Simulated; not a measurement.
NbBr3, relaxed from a ReO3-type start to space group P4/mmm (read at 0.02 Å)

Level of theory: DFT, PBE, scalar-relativistic, collinear spin; plane waves to 420 eV with PAW datasets, Γ-centred 6×6×3 mesh, 0.05 eV Gaussian smearing. The datasets are the program's generated set soft_2.

```
CELL_PARAMETERS angstrom
5.19668 0.00000 0.00000
0.00000 5.23736 5.23736
0.00000 0.00000 10.47472
ATOMIC_POSITIONS crystal
Nb 0.00000 0.00000 0.00000
Br 0.50000 0.00000 0.00000
Br 0.00000 0.00000 0.25000
Br 0.00000 0.50000 0.75000
Nb 0.00000 0.00000 0.50000
Br 0.50000 0.00000 0.50000
Br 0.00000 0.00000 0.75000
Br 0.00000 0.50000 0.25000
```

This is a trial structure made by placing the elements on a prototype's sites, so it needn't be the stable form. The ideal cubic cell shuts out tilts of the octahedra, which such structures often take.

Magnetic state: antiferromagnetic, site spin moments Nb 1.04, -1.04 μB.

Cell and atoms are those of this level's equilibrium.

The cell has space group P4/mmm (read at 0.01 Å). In it the stress is -0.04, 0.02, 0.02, 0.00, 0.00, 0.00 GPa and the largest force component 0.000 eV/Å. Each change below starts from this cell, without further relaxation. Stress is in GPa, positive in compression, in the order xx, yy, zz, yz, xz, xy; energies are counted from the cell above and are free energies with the smearing's entropy, which match forces and stress in a metal.

Question: One atom was moved along a Cartesian axis, and these forces appeared. Which atom, and about how far?
```tsv
atom	Fx (eV/Å)	Fy	Fz
Nb1	0.000	0.158	0.000
Br2	0.000	0.039	0.000
Br3	0.000	0.031	0.001
Br4	0.000	0.043	0.000
Nb5	0.000	0.100	0.000
Br6	0.000	0.037	0.000
Br7	0.000	0.031	-0.001
Br8	0.000	-0.438	0.000
```

Answer: Atom 8 (Br) is moved by 0.05 Å along y; the energy changes by 10.8 meV per cell.

Question: What stress follows from an engineering strain of 1 % in yy, atoms carried along?

Answer: -0.22, -0.79, -0.08, 0.00, 0.00, 0.00 GPa; the energy changes by 6.9 meV per cell.
The change of the stress over the strain gives a clamped-atom stiffness of about 81 GPa for this component, a secant value that lies under the elastic constant in tension and over it in compression, by several per cent for each per cent of strain.
In a harmonic crystal the energy would rise by V(½Cε² − σ₀ε), with σ₀ the stress of the unstrained cell, = 6.8 meV, which matches.

Question: A single strain component, atoms carried along, gave the stress -0.05, 0.03, 0.03, -0.36, 0.00, 0.00. Which component, and about how large?

Answer: An engineering strain of 3 % in yz; the energy changes by 9.7 meV per cell.

1 further change ended in another electronic state and is left out.

The run wasn't fully tested for a lower electronic state. The program warned that the potential is rough where the density is thin (voids or gaps), so long spacings are poorly fixed. Site moments are of spin, integrated over atomic spheres. Compounds of this kind are often insulators, so the metal found may come from the functional, which lacks a U or exact exchange, or from the structure.

Time and hardware: 4 timed runs behind this (PBE single point; inputs of 8 atoms) took 40 s to 3.2 min of wall time each, on 2 threads of Arm Neoverse V2. Launch command: `dft run input.yaml --threads 2 --pin off --max-ram 2662MiB --backend cpu --events-out ev --progress --plain --runs-dir out`. The hosts were shared, so the times are rough. The program was a development build.
